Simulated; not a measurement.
These are results of DFT PBE, scalar-relativistic, plane waves, PAW, not measurements. Each cell gets a short relaxation within its symmetry: 420 eV, a coarse mesh through Γ, smearing of 0.2 eV, at most 16 steps to 0.08 eV/Å and 0.8 GPa. Magnetic atoms start with parallel moments. Energies are free energies per atom, good to about 0.1 eV/atom between metallic cells, end volumes are rough, and groups of ends are read at 0.1 Å.

Two unrelaxed guesses for CoSi:

A.

```
Co Si
1.0
     4.68316    0.00000    0.00000
    -2.34158    4.05574    0.00000
     0.00000    0.00000    3.88375
Co Si
3 3
Direct
  0.00000 0.50000 0.00000
  0.50000 0.50000 0.00000
  0.50000 0.00000 0.00000
  0.66667 0.33333 0.50000
  0.33333 0.66667 0.50000
  0.00000 0.00000 0.00000
```

B.

```
Co Si
1.0
     2.54694    0.00000    0.00000
    -1.27347    2.20572    0.00000
     0.00000    0.00000    4.42492
Co Si
1 1
Direct
  0.00000 0.00000 0.50000
  0.00000 0.00000 0.00000
```

Problem. Does the order of the two change on relaxation?

Solution. As given, A is lower by 0.91 eV/atom. Relaxed, A is lower by 0.93 eV/atom, so the order holds. A goes from P6/mmm at 12.3 Å³/atom to P6/mmm at 12.6 Å³/atom and gains 0.05 eV/atom. B goes from P6/mmm at 12.4 Å³/atom to P6/mmm at 13.0 Å³/atom and gains 0.03 eV/atom. The closest pair in A goes from Co–Si and Co–Co at 2.34 Å to Co–Si at 2.33 Å. The closest pair in B goes from Co–Si at 2.21 Å to Co–Si at 2.35 Å. At the end: counting Si atoms around Co (those within 1.25 times the shortest such distance or 1.15 times the sum of covalent radii), A has Co 6 and B has Co 2. B holds Si–Si nets (shortest 2.53 Å); in A the shortest Si–Si distance is 2.79 Å, near bonding range too. The lowest end among all the guesses of this search lies 0.17 eV/atom under the better of the two.

Other magnetic orders may lie lower.

Of two of the runs behind this (PBE cell relaxation; inputs of 2 to 6 atoms), the shorter took 35 s of wall time and the longer 75 s, on one thread of Intel Xeon at 2.5 GHz (Skylake/Cascade Lake). Launch command: `dft run input.yaml --threads 1 --pin off --max-ram 2560MiB --backend cpu --events-out ev --progress --plain --runs-dir out`. The hosts were shared, so the times are rough. The program was a development build.
